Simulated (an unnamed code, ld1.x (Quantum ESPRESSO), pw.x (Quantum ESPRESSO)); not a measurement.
N: does the TM potential hold in the solid?

ld1.x (Quantum ESPRESSO) 7.5 input, shortened:

```
&input
   title='N', zed=7., rel=1, dft='PBE', iswitch=3,
   config='[He] 2s2 2p3 3d-2'
 /
 &inputp
   pseudotype=2, tm=.true., lloc=0,
   nlcc=.false.
 /
3
2P  2  1   3.00   0.00  1.25  1.25  0.0
3D  3  2  -2.00  -0.15  1.20  1.20  0.0
2S  1  0   2.00   0.00  1.00  1.00  0.0
 &test
   configts(1)='2s2 2p3'
 /
```

Atomic tests: cutoffs needed: 70 Ry and 140 Ry (the cutoffs (Ry, on a coarse ladder) from which the occupation-weighted sum of valence levels, in a spherical-Bessel basis at the reference potential, stays within 10 and 1 mRy of its value at 400 Ry); ghost test: no extra level below or beside the all-electron valence levels (p, d, s, f tested) (spherical-Bessel basis up to 400 Ry, 20 bohr box); largest excitation error: +805 meV (all-electron minus pseudo) for 2s1 2p0, out of 7 test configurations.

Crystal test: fcc N in pw.x 7.5, no spin, 18³ k-points, Fermi–Dirac smearing 0.01 Ry, cutoffs 170/680 Ry. The reference is all-electron LAPW (unnamed code) with the same functional, mesh and smearing; V0 and B0 come from Birch–Murnaghan fits to the pressures at five volumes. Errors are pseudo minus all-electron; Δ is the rms difference of the E(V) curves that follow from these fits, minima aligned, over ±6 % about the mean V0. Mesh and smearing are coarse, so the numbers serve the comparison and aren't converged zero-temperature values; the lattice is a test structure that the element need not adopt. Spin polarisation is left out.

| V (Å³/atom) | P all-electron (GPa) | P pseudo (GPa) |
| --- | --- | --- |
| 7.222 | 10.44 | 10.53 |
| 7.412 | 5.03 | 5.12 |
| 7.602 | 0.28 | 0.35 |
| 7.792 | -3.90 | -3.84 |
| 7.982 | -7.58 | -7.52 |

All-electron: a0 = 3.123 Å (V0 = 7.61 Å³/atom), B0 = 177.0 GPa.

Pseudopotential: mean pressure error (GPa): +0.07; a0 (Å): 3.123; a0 error (%): +0.01; B0 error (%): +0.0; Δ (meV/atom): 0.1.

Q: At the middle volume, how do free energy and pressure move when the wave cutoff is lowered (ecutrho kept at four times it)?

A:

```
cutoff (Ry)  shift of F (meV/atom)  shift of P (GPa)
         76                  +96.0             -2.95
        102                  +45.2             -2.66
        136                   +4.4             -0.84
```

Input at the middle volume:

```
&control
  calculation='scf', prefix='x', pseudo_dir='./', outdir='./tmp', tstress=.true., disk_io='none'
/
&system
  ibrav=0, nat=1, ntyp=1, ecutwfc=170, ecutrho=680, nbnd=9,
  occupations='smearing', smearing='fd', degauss=0.01
/
&electrons
  conv_thr=1e-09, mixing_beta=0.4, electron_maxstep=70
/
ATOMIC_SPECIES
N 1.0 N.UPF
CELL_PARAMETERS angstrom
  0.00000000 1.56062762 1.56062762
  1.56062762 0.00000000 1.56062762
  1.56062762 1.56062762 0.00000000
ATOMIC_POSITIONS crystal
N 0.0000 0.0000 0.0000
K_POINTS automatic
18 18 18 0 0 0
```

```bash
pw.x < N.scf.in > N.scf.out
```

Lines of the output:

```
Message from routine setup:
     using ibrav=0 with symmetry is DISCOURAGED, use correct ibrav instead
     lattice parameter (alat)  =       4.1707  a.u.
     unit-cell volume          =      51.3008 (a.u.)^3
     number of electrons       =         5.00
     number of Kohn-Sham states=            9
     kinetic-energy cutoff     =     170.0000  Ry
     charge density cutoff     =     680.0000  Ry
     scf convergence threshold =      1.0E-09
     Exchange-correlation= PBE
     number of k points=   195  Fermi-Dirac smearing, width (Ry)=  0.0100
     iteration #  1     ecut=   170.00 Ry     beta= 0.40
     total energy              =     -19.56742152 Ry
     estimated scf accuracy    <       0.00053443 Ry
     iteration #  2     ecut=   170.00 Ry     beta= 0.40
     total energy              =     -19.56742708 Ry
     estimated scf accuracy    <       0.00011143 Ry
     iteration #  3     ecut=   170.00 Ry     beta= 0.40
     total energy              =     -19.56744356 Ry
     estimated scf accuracy    <       0.00000423 Ry
     iteration #  4     ecut=   170.00 Ry     beta= 0.40
     total energy              =     -19.56744387 Ry
     estimated scf accuracy    <          3.5E-09 Ry
     iteration #  5     ecut=   170.00 Ry     beta= 0.40
     total energy              =     -19.56744387 Ry
     estimated scf accuracy    <          1.1E-09 Ry
     iteration #  6     ecut=   170.00 Ry     beta= 0.40
     the Fermi energy is     8.1989 ev
!    total energy              =     -19.56744387 Ry
     estimated scf accuracy    <          1.1E-11 Ry
     smearing contrib. (-TS)   =      -0.00318464 Ry
     The total energy is F=E-TS. E is the sum of the following terms:
     one-electron contribution =       2.77649008 Ry
     hartree contribution      =       1.76892837 Ry
     xc contribution           =      -4.67675457 Ry
     ewald contribution        =     -19.43292312 Ry
     convergence has been achieved in   6 iterations
          total   stress  (Ry/bohr**3)                   (kbar)     P=        3.49
     Message from routine punch:
     Nothing written, as per user request (disk_io='none')
```

The run at the middle volume (195 k-points, 6 iterations) took about 27 s on one core of a shared host (Neoverse-V2, 96 threads, 742 GiB, load 18).
